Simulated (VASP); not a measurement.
# Zn: energy along a vibration (SMASS = -2)

Zn, P4/nmm (no. 129), 2 atoms in the cell. LDA, energy along a line of displacements; PAW potentials Zn (LDA set).

Mode: longitudinal mode at X; Step along the mode (Å): 0.02.

## Input

INCAR:
```
GGA = CA ; PREC = Accurate
ENCUT = 420 ; EDIFF = 0.001
ALGO = Normal ; LREAL = False
LASPH = True ; ISMEAR = 1
SIGMA = 0.1 ; ISYM = 0
LWAVE = False ; LCHARG = False
IBRION = 0 ; SMASS = -2
POTIM = 1 ; NSW = 9
NELMIN = 4 ; KPAR = 2
```

KPOINTS:
```
Automatic mesh
0
Gamma
  14 14 10
  0 0 0
```

POSCAR:
```
Zn
1.0
    1.9647760000      1.9647760000      0.0000000000
   -1.9647760000      1.9647760000      0.0000000000
    0.0000000000      0.0000000000      3.9295520000
Zn
2
Direct
    0.0000000000      0.0000000000     -0.0101792774
    0.5000000000      0.5000000000      0.5101792774

    0.0000000000   0.0000000000   0.0100000000
    0.0000000000   0.0000000000  -0.0100000000
```

Commands:
```
cat potpaw_LDA.64/Zn/POTCAR > POTCAR
mpirun -np 2 vasp_std > vasp.out
```

## Result

- Harmonic frequency (THz, negative if unstable): 4.32
- Force constant (eV/Å²): 2.49
- Cubic term (eV/Å³): 0.0
- Quartic term (eV/Å⁴): 2

Energy along the mode:

| Displacement (Å) | Energy (meV) |
|---|---|
| -0.080 | 8.079 |
| -0.060 | 4.519 |
| -0.040 | 2.002 |
| -0.020 | 0.498 |
| 0.000 | 0.000 |
| 0.020 | 0.498 |
| 0.040 | 2.002 |
| 0.060 | 4.519 |
| 0.080 | 8.073 |

OSZICAR:
```
N       E                     dE             d eps       ncg     rms          rms(c)
DAV:   1     0.880827503015E+02    0.88083E+02   -0.11512E+04 32016   0.209E+03
DAV:   2    -0.138697092422E+01   -0.89470E+02   -0.88296E+02 32240   0.281E+02
DAV:   3    -0.384181084992E+01   -0.24548E+01   -0.24510E+01 38360   0.584E+01
DAV:   4    -0.384904599269E+01   -0.72351E-02   -0.72349E-02 36232   0.324E+00
DAV:   5    -0.384905761329E+01   -0.11621E-04   -0.11620E-04 29384   0.108E-01    0.399E+00
DAV:   6    -0.363042701013E+01    0.21863E+00   -0.10300E+00 32176   0.226E+01    0.302E+00
DAV:   7    -0.361492176909E+01    0.15505E-01   -0.37325E-02 39664   0.361E+00    0.153E+00
DAV:   8    -0.360750248859E+01    0.74193E-02   -0.28629E-03 31104   0.740E-01    0.432E-02
DAV:   9    -0.360747207149E+01    0.30417E-04   -0.26006E-04 17344   0.198E-01
      1 T=  5243. E= -.29297523E+01 F= -.36074721E+01 E0= -.36074423E+01  EK= 0.67772E+00 SP= 0.00E+00 SK= 0.00E+00
       N       E                     dE             d eps       ncg     rms          rms(c)
DAV:   1    -0.361077145201E+01   -0.32690E-02   -0.10180E+00 31512   0.855E+00    0.381E-02
[... left out ...]
      7 T=  5243. E= -.29358299E+01 F= -.36135497E+01 E0= -.36134912E+01  EK= 0.67772E+00 SP= 0.00E+00 SK= 0.00E+00
      8 T=  5243. E= -.29333129E+01 F= -.36110327E+01 E0= -.36109849E+01  EK= 0.67772E+00 SP= 0.00E+00 SK= 0.00E+00
[... last step whole ...]
       N       E                     dE             d eps       ncg     rms          rms(c)
DAV:   1    -0.360747822080E+01    0.35544E-02   -0.12959E-02 16104   0.101E+00    0.127E-03
DAV:   2    -0.360747856755E+01   -0.34675E-06   -0.50816E-06 18224   0.256E-02    0.715E-04
DAV:   3    -0.360747863398E+01   -0.66434E-07   -0.71603E-07 16024   0.134E-02    0.104E-03
DAV:   4    -0.360747862867E+01    0.53092E-08   -0.80513E-08 15864   0.123E-02
      9 T=  5243. E= -.29297589E+01 F= -.36074786E+01 E0= -.36074491E+01  EK= 0.67772E+00 SP= 0.00E+00 SK= 0.00E+00
```

Limits: NELMIN = 4 forces that many electronic steps, so a loose EDIFF looks better here than it is.

VASP 6.6.1 took 152 s on 2 cores (Intel Xeon 6975P-C (Granite Rapids)), a shared host.
